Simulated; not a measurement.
⁶⁹Ga NMR of the central transition in Ga2Se3 at a changed volume

Cell: an entry of the Crystallography Open Database (COD), relaxed with PBE at fixed cell and then changed (volume scaled by 0.94, ions relaxed).

```cif
data_Ga2Se3
_symmetry_space_group_name_H-M 'Cc'
_symmetry_Int_Tables_number 9
_cell_length_a 6.5240
_cell_length_b 11.4122
_cell_length_c 6.5240
_cell_angle_alpha 90.000
_cell_angle_beta 108.120
_cell_angle_gamma 90.000
loop_
_atom_site_label
_atom_site_type_symbol
_atom_site_symmetry_multiplicity
_atom_site_Wyckoff_symbol
_atom_site_fract_x
_atom_site_fract_y
_atom_site_fract_z
Ga1 Ga 4 a 0.5287 0.2537 0.0047
Ga3 Ga 4 a 0.5001 0.9145 0.0011
Se5 Se 4 a 0.6362 0.7313 0.8969
Se7 Se 4 a 0.6806 0.0790 0.8906
Se9 Se 4 a 0.1246 0.9241 0.8543
```

One atom of each set is listed; the run and its k-mesh use a cell of 10 atoms with edges of 6.57, 6.57, 6.52 Å.

Computed with an electronic-structure code: DFT, PBE, plane waves and PAW, scalar-relativistic, 420 eV cutoff, Γ-centred 8×8×7 k-points, Fermi–Dirac smearing 0.02 eV.

⁶⁹Ga has I = 3/2 and Q = 171.0 mb (Pyykkö 2018); at 35.2 T its Larmor frequency is ν₀ = 360.7 MHz. Only the quadrupole interaction is simulated: positions count from each site's isotropic chemical shift, and shift anisotropy, dipolar and J coupling are left out.

**Question.** Simulate the second-order pattern (static powder, Gaussian broadening 5 kHz) of site Ga3 (4 Se at 2.34–2.45 Å).

**Answer.** The calculation gives C_Q = -21.0 MHz and η = 0.17, so ν_Q = 10.5 MHz and the centre of gravity lies at -85.2 ppm (-30.7 kHz).

```
offset (kHz)  height
      -130.5       0
      -125.2       0
      -120.0      16
      -114.7      49
      -109.4      55
      -104.1      59
       -98.8      64
       -93.5      72
       -88.2      90
       -83.0     100
       -77.7      77
       -72.4      66
       -67.1      60
       -61.8      56
       -56.5      53
       -51.2      51
       -46.0      49
       -40.7      48
       -35.4      47
       -30.1      46
       -24.8      45
       -19.5      45
       -14.2      45
        -9.0      45
        -3.7      45
         1.6      38
         6.9      35
        12.2      37
        17.5      39
        22.8      41
        28.0      44
        33.3      48
        38.6      55
        43.9      68
        49.2      97
        54.5      82
        59.8      55
        65.0      16
        70.3       0
        75.6       0
```

At Ga3 V_zz points along its shortest bond, to Se (within 4°).

Cost: the run behind this (10 atoms in its input) took 1.7 min of wall time on 4 threads of AMD EPYC 9R14 (Zen 4), with a peak memory of 2.4 GiB. The command was `dft run input.yaml --threads 4 --pin off --max-ram 8192MiB --backend cpu --events-out ev --progress --plain --runs-dir out`. The host was shared with other jobs. The program was a development build.
